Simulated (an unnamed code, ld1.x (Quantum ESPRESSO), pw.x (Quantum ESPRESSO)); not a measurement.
## Equation-of-state test of one PAW potential (potassium)

- Element: K
- Generator: ld1.x (Quantum ESPRESSO) 7.5
- Type: PAW
- Functional: PBEsol
- Relativity: scalar-relativistic
- Frozen core: [Ne]
- Valence charge: 9
- Reference configuration: 3s2 3p6 3d0 4s0.75 4p0 (charge +0.25)
- Partial waves: 3s (bound): rcut 1.70, rcutus 1.85 bohr; 4s (bound): rcut 1.70, rcutus 1.85 bohr; 3p (bound): rcut 2.35, rcutus 2.85 bohr; 4p (bound, empty): rcut 2.35, rcutus 2.85 bohr; 3d (bound, empty): rcut 3.60, rcutus 4.50 bohr; 3d channel at 0.85 Ry: rcut 3.60, rcutus 4.50 bohr
- Local potential: all-electron potential smoothed inside 3.75 bohr (lloc = -1)
- Core correction: a·sin(br)/r model core inside 0.96 bohr
- Augmentation charge: PSQ, inside the norm-conserving radii

Atomic tests: cutoffs needed: 15 Ry and 21 Ry (the cutoffs (Ry, on a coarse ladder) from which the occupation-weighted sum of valence levels, in a spherical-Bessel basis at the reference potential, stays within 10 and 1 mRy of its value at 400 Ry); ghost test: no extra level below or beside the all-electron valence levels (s, p, d, f tested) (spherical-Bessel basis up to 400 Ry, 20 bohr box); configuration tests: test run stopped at test 4 of 7 (negative rho).

Crystal test: bcc K in pw.x 7.5, no spin, 9³ k-points, Fermi–Dirac smearing 0.01 Ry, cutoffs 40/320 Ry. The reference is all-electron LAPW (unnamed code) with the same functional, mesh and smearing; V0 and B0 come from Birch–Murnaghan fits to the pressures at five volumes. Errors are pseudo minus all-electron; Δ is the rms difference of the E(V) curves that follow from these fits, minima aligned, over ±6 % about the mean V0. Mesh and smearing are coarse, so the numbers serve the comparison and aren't converged zero-temperature values; the lattice is a test structure that the element need not adopt.

All-electron: a0 = 5.222 Å (V0 = 71.21 Å³/atom), B0 = 3.6 GPa.

How far does the potential miss the all-electron equation of state?

mean pressure error (GPa): +0.03; a0 (Å): 5.237; a0 error (%): +0.28; B0 error (%): +0.9; Δ (meV/atom): 0.5. The largest radius (4.50 bohr) exceeds half the bond length (4.28 bohr), so the spheres overlap, which is one possible source of error among others. Atomic configuration tests: test run stopped at test 4 of 7 (negative rho).

```json
{"V (Å³/atom)": "67.914", "P all-electron (GPa)": "0.19", "P pseudo (GPa)": "0.23"}
{"V (Å³/atom)": "69.701", "P all-electron (GPa)": "0.08", "P pseudo (GPa)": "0.11"}
{"V (Å³/atom)": "71.488", "P all-electron (GPa)": "-0.01", "P pseudo (GPa)": "0.02"}
{"V (Å³/atom)": "73.275", "P all-electron (GPa)": "-0.10", "P pseudo (GPa)": "-0.07"}
{"V (Å³/atom)": "75.062", "P all-electron (GPa)": "-0.17", "P pseudo (GPa)": "-0.15"}
```

At the middle volume, how do free energy and pressure move when the wave cutoff is lowered (ecutrho held at 320 Ry)?

| cutoff (Ry) | shift of F (meV/atom) | shift of P (GPa) |
| --- | --- | --- |
| 18 | +19.4 | -0.11 |
| 24 | +6.7 | -0.04 |
| 32 | +1.0 | -0.01 |

The run at the middle volume (35 k-points, 27 iterations) took about 60 s on one core of a shared host (Neoverse-V1, 32 threads, 247 GiB, load 8).
